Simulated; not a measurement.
A relaxed cell of SrCd₂Sb₂ is given with its symmetry left out. The cell was relaxed from a distorted copy of a database structure.

Computed with DFT PBE, scalar-relativistic, plane waves, PAW. Cutoff 420 eV, Γ-centred mesh, Gaussian smearing, no spin polarisation.

```
CELL_PARAMETERS angstrom
4.79029 0.00000 0.00000
-2.39515 4.14852 0.00000
0.00000 0.00000 7.89500
ATOMIC_POSITIONS crystal
Sr 0.00000 0.00000 0.00000
Cd 0.66667 0.33333 0.63233
Cd 0.33333 0.66667 0.36767
Sb 0.66667 0.33333 0.24990
Sb 0.33333 0.66667 0.75010
```

Formation energies are uncorrected and refer to the elements' standard structures at the same level.

Task: What space group does it have?

Result: P-3m1 (No. 164). Conventional cell: a = 4.790 Å, c = 7.895 Å. Around Sr lie 6 Sb at 3.40 Å and 6 Cd at 4.01 Å; Cd is surrounded by 4 Sb at 2.92–3.02 Å, 3 Cd at 3.47 Å and 3 Sr at 4.01 Å; Sb is surrounded by 4 Cd at 2.92–3.02 Å and 3 Sr at 3.40 Å.

Task: How far does it lie from the elements in energy?

Result: −0.52 eV/atom. It lies below the elements, which doesn't yet make it stable against other compounds or structures.

Task: Is it a metal?

Result: There is no gap on the 12×12×6 mesh, but valence and conduction bands overlap by only 0.06 eV, so at this level it is a semimetal.

The last run used a 12×12×6 mesh (in the run's order of axes) for its 5-atom cell and Gaussian smearing of 0.10 eV. These runs have no spin–orbit coupling, which can matter for Sb. The zero gap may come from the functional, which often closes small gaps, or the cell may be a true semimetal. A structure relaxed within its symmetry needn't be a true minimum.

Wall times with 5 atoms in the input, where recorded: PBE single point, 9.6 s; PBE cell relaxation (2 runs), 55 s to 6.4 min each. They ran on one thread of Intel Xeon at 2.5 GHz (Skylake/Cascade Lake). Launch command: `dft run input.yaml --threads 1 --pin off --max-ram 2560MiB --backend cpu --events-out ev --progress --plain --runs-dir out`. Each time covers all that its run computed. The hosts were shared with other jobs. The program was a development build.
